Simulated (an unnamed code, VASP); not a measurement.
TiB4 in VASP and in the unnamed code

```xyz
10
Lattice="3.0641 0.0003 0.0010 -0.0005 3.1117 0.0003 -0.0037 -0.0010 8.7390" Properties=species:S:1:pos:R:3 pbc="T T T"
Ti    3.0639    2.3341    0.0013
Ti   -0.0021    0.7773    4.3696
B     1.5305   -0.7783    3.5317
B     1.5287    0.7772    7.9014
B     3.0637    0.7781    1.7592
B    -0.0029    2.3330    6.1279
B    -0.0014   -0.7782    2.6113
B    -0.0031    0.7771    6.9809
B     1.5318    0.7781    0.8387
B     1.5299   -0.7785    5.2081
```

Change from the starting cell: cell x2, atoms moved at random (sigma 0.15 Å) and cell strained at random (1.5 %), then relaxed without symmetry.

Alike in both runs: functional PBE; k mesh 8 × 6 × 2; occupations gaussian, width 0.2 eV; no spin polarisation.

The unnamed code relaxed the structure, and its values are those at the end. VASP's run is a single point on that final structure, the one shown.

|  | VASP | unnamed code |
| --- | --- | --- |
| version | VASP 6.6.1 | unnamed code |
| potentials or method | VASP PAW PBE potentials, release 64 (Ti_sv, B) | scalar-relativistic, plane waves, PAW |
| plane-wave cutoff (eV) | 520 | 420 |
| valence electrons in the cell | 48 | 48 |

```csv
,VASP,unnamed code,unnamed code less VASP
gap on the k mesh at the Fermi level (eV),none,none,-
pressure (GPa),0.0,-0.1,-0.10
rms of the force components (eV/Å),0.006,0.001,-0.0050
```

A gap of «none» marks a metal or a gap that the smearing closes.

Time and hardware:

- unnamed code: 5.8 min of wall time on 1 thread of an Arm Neoverse N1, started by `dft run input.yaml --threads 1 --pin off --max-ram 2560MiB --backend cpu --events-out ev --progress --plain --runs-dir out`.

Each run was timed once on a host shared with other jobs, which can slow it. The unnamed code's time covers its whole relaxation, of 11 steps. The unnamed code was a development build.
